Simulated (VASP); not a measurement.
Write the native input for VASP 6.6.1 that does the following.

* Task: single point
* Functional: PBEsol
* Potentials or basis: VASP PAW PBE potentials, release 64 (C, O, H)
* Cutoff: 400 eV
* k mesh: 1 × 1 × 1
* Occupations: gaussian, width 0.01 eV
* Spin: no spin polarisation
* Further INCAR settings: ALGO = Normal; EDIFF = 1e-07; NBANDS = 14; ISYM = 0

The structure of COH2 lies in POSCAR:

```
H2CO                                    
1.0
   12.4947659882      0.0000000000      0.0000000000
    0.0000000000     12.9947659882      0.0000000000
    0.0000000000      0.0000000000     13.4947659882
  C               O               H             
     1     1     2
Selective dynamics
Direct
     0.5000190503999988    0.5037871195999983    0.5000098304999980   F   F   F
     0.5280834451117153    0.4155268171665636    0.5141175711107232   T   T   T
     0.5509629685625361    0.5707094188210559    0.5219025625498975   T   T   T
     0.4217435266881632    0.5227968060249758    0.4643869069497455   T   T   T
```

These files were run (other wordings do the same):

INCAR

```
PREC     = Accurate       # precision mode
ENCUT    = 400            # plane-wave cutoff, eV
EDIFF    = 1E-7           # SCF threshold, eV
ISMEAR   = 0              # smearing method
SIGMA    = 0.01           # smearing width, eV
LREAL    = False          # projectors in reciprocal space
LASPH    = True           # aspherical terms in the spheres
NELM     = 100            # most SCF steps
ALGO     = Normal         # electronic algorithm
ISIF     = 2              # what is computed and relaxed
LWAVE    = False          # write WAVECAR
LCHARG   = False          # write CHGCAR
GGA      = PS             # functional
NBANDS   = 14             # bands
ISYM     = 0
```

KPOINTS

```
regular mesh
0
Gamma
  1 1 1
```

Potentials or basis: VASP PAW PBE potentials, release 64 (C, O, H).

Launch:

```console
$ cat potpaw_PBE.64/C/POTCAR potpaw_PBE.64/O/POTCAR potpaw_PBE.64/H/POTCAR > POTCAR
$ mpirun -np 4 vasp_gam > vasp.out
```

Results of the run:

| Quantity | Value |
| --- | --- |
| Largest force | 0.275 eV/Å |
| Gap between the frontier levels | 3.46 eV |

Caveat: the standard files for N, O and F lose accuracy on very short bonds; the PAW data sets were made with another functional, which shifts forces and pressure a little.

Run time: 27 s on 4 MPI ranks on AMD EPYC 9R45 (Zen 5), with other jobs on the host, peak memory 0.41 GiB a rank.
